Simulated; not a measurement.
Input

```yaml
crystal:
  lattice:
    - [0.0, 3.0534650557, 3.0534650557]
    - [3.0534650557, 0.0, 3.0534650557]
    - [3.0534650557, 3.0534650557, 0.0]
  atoms:
    - { symbol: K, position: [0.0, 0.0, 0.0] }
hamiltonian:
  xc: lda
  pseudopotentials:
    kind: paw
    paw:
      K: "pseudopotentials/K.paw"
basis:
  ecutwfc: 420
  fft_grid_basis: typed
kpoints:
  mp_grid: { grid: [10, 10, 10], shift: [0, 0, 0] }
magnetization:
  spin_polarized: false
scf:
  occupations: { method: fermi_dirac, width: 0.1 }
  lower_state_search: "off"
output:
  stress: true
```

Output

```
Warning: the record states the generating functional pbe (its physics header spells it `PBE`), which answers neither for hamiltonian.xc's functional nor for the lda family's — results may be inconsistent (PPs are generated against a specific XC)
Engine: dft, aarch64-unknown-linux-gnu
Pseudopotentials: kind: paw
Pseudopotential: K, paw, valence charge 9, recommended cutoff 420 eV (normal) 
Functional definition: SPW92
  exchange = slater_x
  correlation = pw_c
Crystal: 1 atoms, lattice volume = 56.939 Å³
Basis set: ecut = 420 eV, 1139 PW (Γ)
Bands: 9, of which v1, the nominal top of the filled ones, is band 5 counted from 1 (4 counted from 0)
Symmetry: 48 space group operations
Space group: Fm-3m (ITA 225), of the structure as read, at distance tolerance 3.8e-5 Å
k-points: 47 of 1000
Non-local potential: K, projectors of the file, l = 0: 3, l = 1: 2, l = 2: 2
PAW form: soft (Blöchl's): semilocal exchange-correlation on the pseudo side does not see the compensation charge
PAW frozen core: K, regenerated for the run's functional, and the local potential with it (the file was generated under x = pbe(κ = 0.804, μ = 0.2195149727645171), c = pbe(β = 0.06672455060314922))
PAW one-centre angular grid: K, 110 points (default); XC on 64 Gauss nodes
Initial density: superposition of atomic densities (neutral atoms: chi_scale 0, normalization atom), corrected by the library's trained network
Initial wavefunctions: pseudopotential atomic-orbital guess
Functional: x = slater, c = lda
SCF iter   1: F=—  HF=-1496.249227 eV  |F-HF|=—  |Δ(HF+E_count)|=         —  Δρ=3.66e-3  dr2=2.52e-3  ethr=1.77e-3  ⟨swp⟩=5.0  Hψ=3051  notcnv=0
SCF iter   2: F=—  HF=-1496.248713 eV  |F-HF|=—  |Δ(HF+E_count)|=   5.14e-4  Δρ=2.01e-3  dr2=8.34e-4  ethr=2.80e-5  ⟨swp⟩=1.1  Hψ=810  notcnv=0
SCF iter   3: F=—  HF=-1496.248768 eV  |F-HF|=—  |Δ(HF+E_count)|=   5.49e-5  Δρ=3.20e-4  dr2=5.82e-5  ethr=9.27e-6  ⟨swp⟩=1.0  Hψ=428  notcnv=0
SCF iter   4: F=—  HF=-1496.248752 eV  |F-HF|=—  |Δ(HF+E_count)|=   1.58e-5  Δρ=8.76e-5  dr2=2.65e-6  ethr=6.47e-7  ⟨swp⟩=2.1  Hψ=614  notcnv=0
SCF iter   5: F=—  HF=-1496.248753 eV  |F-HF|=—  |Δ(HF+E_count)|=   1.48e-6  Δρ=2.96e-5  dr2=4.06e-7  ethr=2.94e-8  ⟨swp⟩=2.4  Hψ=654  notcnv=0
SCF iter   6: F=-1496.248753 eV  HF=-1496.248753 eV  |F-HF|=5.41e-9  |Δ(HF+E_count)|=   1.98e-7  Δρ=3.52e-6  dr2=5.99e-9  ethr=1.11e-9  ⟨swp⟩=4.0  Hψ=1215  notcnv=0
SCF 1 converged in 6 iterations: F = -1496.248753 eV  dr2 = 5.99e-9
SCF converged after 6 iterations
Free energy (F): -1496.248753 eV
Harris-Foulkes:  -1496.248753 eV  (|F-HF|=5.41e-9)
Internal energy: -1496.225268 eV  (E = F + TS)
E sigma→0 (E₀):  -1496.237011 eV
Entropy (-TS):   -0.023485 eV (-23.485 meV/atom)
Fermi energy:    2.717260 eV
--- Per-component energies (eV) ---
  E_band       = -132.325238
  E_kinetic    = 252.290077
  E_local      = -696.724897  (includes V_loc(G=0)·N_el)
  E_nonlocal   = 15.901614
  E_hartree    = 244.350216
  E_xc         = -131.681003
  E_vxc        = -161.836007  (∫ρ·V_xc dr)
  E_paw        = -742.784102  (= ΣΔE_a)
  E_vpaw       = -30.654368  (= ΣTr[D̂ρ^β])
  E_aug_tail   = -0.000003  (compensation charges beyond the density's cutoff)
  E_ewald      = -437.834670
  E_core_change = 0.257500  (= ΣΔE_core)
  E_smearing   = -0.023485  (= −TS)
  E_closure    = 0.000000  (closes the sum)
  Σ components = -1496.248753   (vs F -1496.248753, Δ=0.00e0)
--- Stress (GPa, compression-positive) ---
        0.695441       0.000000      -0.000000
       -0.000000       0.695441      -0.000000
        0.000000      -0.000000       0.695441
  P = ⅓ Tr σ = 0.6954 GPa (6.954 kbar)
```

Cost: the run behind this took 0.74 s on 2 threads of Arm Neoverse V1. The host was shared, and the program was a development build.
